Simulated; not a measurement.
Method: DFT PBE, scalar-relativistic, plane waves, PAW. Settings: cutoff 420 eV, Γ-centred meshes spaced at most about 0.3 Å⁻¹, and about 0.25 Å⁻¹ or finer for metals (2π included), Gaussian smearing. Spin is collinear in cells that carry moments; the others ran without spin or lost their moments.

Temperature and zero-point effects are left out.

Two forms of VSnTe₃ were relaxed alike.

A. (opposed moments near 1.7 μB on the magnetic atoms; signs in the order of the file + 0 0 − 0 0 0 0 0 0)

```yaml
crystal:
  lattice:
    - [4.01153, 0.00000, 0.00000]
    - [-2.00577, 3.47409, 0.00000]
    - [0.00000, 0.00000, 21.80629]
  atoms:
    - { symbol: V, position: [0.33333, 0.66667, 0.07729] }
    - { symbol: Sn, position: [0.00000, 0.00000, 0.26788] }
    - { symbol: Sn, position: [0.00000, 0.00000, 0.76788] }
    - { symbol: V, position: [0.33333, 0.66667, 0.57729] }
    - { symbol: Te, position: [0.00000, 0.00000, 0.00937] }
    - { symbol: Te, position: [0.66667, 0.33333, 0.14969] }
    - { symbol: Te, position: [0.33333, 0.66667, 0.34828] }
    - { symbol: Te, position: [0.00000, 0.00000, 0.50937] }
    - { symbol: Te, position: [0.66667, 0.33333, 0.64969] }
    - { symbol: Te, position: [0.33333, 0.66667, 0.84828] }
```

B. (no moments)

```yaml
crystal:
  lattice:
    - [3.89246, 0.00000, 0.00000]
    - [-1.94623, 3.37097, 0.00000]
    - [0.00000, 0.00000, 11.26008]
  atoms:
    - { symbol: V, position: [0.33333, 0.66667, 0.15333] }
    - { symbol: Sn, position: [0.00000, 0.00000, 0.54226] }
    - { symbol: Te, position: [0.00000, 0.00000, 0.01165] }
    - { symbol: Te, position: [0.66667, 0.33333, 0.29549] }
    - { symbol: Te, position: [0.33333, 0.66667, 0.70227] }
```

Question: Which magnetic state is lower, and by how much?

Answer: A is lower, by 60 meV/atom. The two are one arrangement of atoms in two magnetic states, so this is the energy between those states, with the strain that each brings. A has space group P3m1 (No. 156), 30.4 Å³/atom and no gap on its mesh; B has space group P3m1 (No. 156), 29.5 Å³/atom and no gap. In A, around V lie 6 Te at 2.75–2.80 Å; Sn has 3 Te at 2.90 Å and 3 Te at 3.47 Å; Te on its first site is surrounded by 3 V at 2.75 Å; 2 more sites not described. In B, around V lie 6 Te at 2.76 Å; Sn is surrounded by 3 Te at 2.88 Å and 3 Te at 3.57 Å; around Te on its first site lie 3 V at 2.76 Å; 2 more sites not described. Both come from invented guesses.

No dispersion correction is applied, so the spacing and binding between layers, chains or molecules are poorly described (P3m1 at 30.4 Å³/atom, P3m1 at 29.5 Å³/atom), and this can change margins and order among such cells. These runs have no spin–orbit coupling, which can matter for Te. The magnetic state reached may not be the lowest. Cells relaxed within their symmetry can be saddle points.
